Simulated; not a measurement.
The elements of this relaxed trial crystal are hidden behind letters.

```
lattice vectors (Å)
   6.3202    0.0000    0.0000
   0.0000    6.3202    0.0000
   0.0000    0.0000    6.3202
fractional positions
X 0.0000 0.0000 0.5000
X 0.5000 0.0000 0.0000
X 0.0000 0.5000 0.0000
Z 0.5000 0.5000 0.5000
Q 0.5000 0.5000 0.0000
Q 0.0000 0.5000 0.5000
Q 0.5000 0.0000 0.5000
Q 0.0000 0.0000 0.0000
```

Level of theory: DFT PBE, scalar-relativistic, plane waves, PAW. The final run on the 8-atom cell used 420 eV, a Γ-centred 6×6×6 mesh, 0.01 eV smearing and no spin polarisation.

* Space group: Pm-3m (No. 221)
* Conventional cell: a = 6.320 Å
* Volume per atom: 31.56 Å³
* Density: 6.18 g/cm³
* Formation energy: −0.212 eV/atom
* Gap on the 6×6×6 mesh of the 8-atom cell: 0.19 eV

Energies are uncorrected and count from the elements' standard states at the same level.

Question: X is a p-block element of period 5, Z is a p-block element of period 4 and Q is a p-block element of period 5. Which elements are they?

Answer: X = Sn, Z = Ge, Q = Te, so the formula is Sn3GeTe4. Density times volume gives a mean mass of 6.18 × 31.56/1.6605 = 117.5 u per atom, and this set has 117.4 u. Sn is surrounded by 6 Te at 3.16 Å; Ge is surrounded by 6 Te at 3.16 Å; around Te on a site of symmetry 4/mmm lie 2 Ge at 3.16 Å and 4 Sn at 3.16 Å; 1 more site not described. Other sets within the hints have nearly the same mass, so mass alone doesn't settle it; this one was computed.

Spin–orbit coupling, which can matter for Te, is left out. Kohn–Sham gaps at this level usually fall short of measured ones. The missing spin–orbit coupling can work the other way here. A structure relaxed within its symmetry needn't be a true minimum.

Wall-clock times with 8 atoms in the input, where recorded: PBE single point, 22 s; PBE cell relaxation, 3.9 min. They ran on one thread of Intel Xeon at 2.5 GHz (Skylake/Cascade Lake). Launch command: `dft run input.yaml --threads 1 --pin off --max-ram 2560MiB --backend cpu --events-out ev --progress --plain --runs-dir out`. This isn't a like-for-like benchmark. The hosts were shared with other jobs. The program was a development build.
